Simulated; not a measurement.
P3Pb5ClO12: ¹⁷O NMR of the central transition

Cell: a structure deposited in the COD, its atoms then relaxed with PBE in this cell.

Space group P6_3/m (No. 176); a = 9.9764, c = 7.3511 Å, γ = 120.00°.

| site | Wyckoff | site symmetry | x | y | z |
| --- | --- | --- | --- | --- | --- |
| P | 6h | m.. | 0.4070 | 0.3755 | 0.2500 |
| Pb7 | 4f | 3.. | 0.3333 | 0.6667 | 0.0031 |
| Pb11 | 6h | m.. | 0.2511 | 0.0038 | 0.2500 |
| Cl | 2b | -3.. | 0.0000 | 0.0000 | 0.0000 |
| O19 | 6h | m.. | 0.3354 | 0.4821 | 0.2500 |
| O25 | 6h | m.. | 0.5889 | 0.4745 | 0.2500 |
| O31 | 12i | 1 | 0.3588 | 0.2692 | 0.0791 |

One atom of each set is listed.

Level of theory: DFT, r2SCAN, plane waves and PAW, scalar-relativistic, 500 eV cutoff, Γ-centred 3×3×3 k-points, Fermi–Dirac smearing 0.02 eV.

¹⁷O has I = 5/2 and Q = -25.58 mb (Pyykkö 2018); at 14.1 T its Larmor frequency is ν₀ = 81.4 MHz. Only the quadrupole interaction is simulated: positions count from each site's isotropic chemical shift, and J coupling is left out, as are shift anisotropy and dipolar coupling, which fast spinning averages.

(1) Simulate the second-order pattern (fast magic-angle spinning, Gaussian broadening 0.2 kHz) of site O31 (1 P at 1.56 Å; also 3 Pb at 2.63–2.87 Å).

Answers

(1) The calculation gives C_Q = -4.97 MHz and η = 0.21, so ν_Q = 0.745 MHz and the centre of gravity lies at -22.7 ppm (-1.85 kHz).

| offset (kHz) | height |
| --- | --- |
| -4.790 | 0 |
| -4.641 | 2 |
| -4.491 | 6 |
| -4.341 | 8 |
| -4.191 | 8 |
| -4.041 | 8 |
| -3.891 | 8 |
| -3.742 | 9 |
| -3.592 | 9 |
| -3.442 | 9 |
| -3.292 | 12 |
| -3.142 | 29 |
| -2.992 | 49 |
| -2.842 | 65 |
| -2.693 | 89 |
| -2.543 | 83 |
| -2.393 | 67 |
| -2.243 | 61 |
| -2.093 | 58 |
| -1.943 | 57 |
| -1.794 | 57 |
| -1.644 | 58 |
| -1.494 | 61 |
| -1.344 | 66 |
| -1.194 | 76 |
| -1.044 | 97 |
| -0.894 | 100 |
| -0.745 | 79 |
| -0.595 | 65 |
| -0.445 | 42 |
| -0.295 | 8 |
| -0.145 | 0 |

At O31 V_zz points along its bond to P (within 3°).

The largest force is 0.6 eV/Å, so the atoms aren't at the calculated equilibrium and relaxing them would move these values.

Hardware: 1 thread of Arm Neoverse V1 (aarch64; 8 cores open to the job, memory cap 3.0 GiB, no GPU), a shared host with a load of 0.8 a core. Wall time 3.7 min, CPU time 3.7 min, peak memory 2.4 GiB.
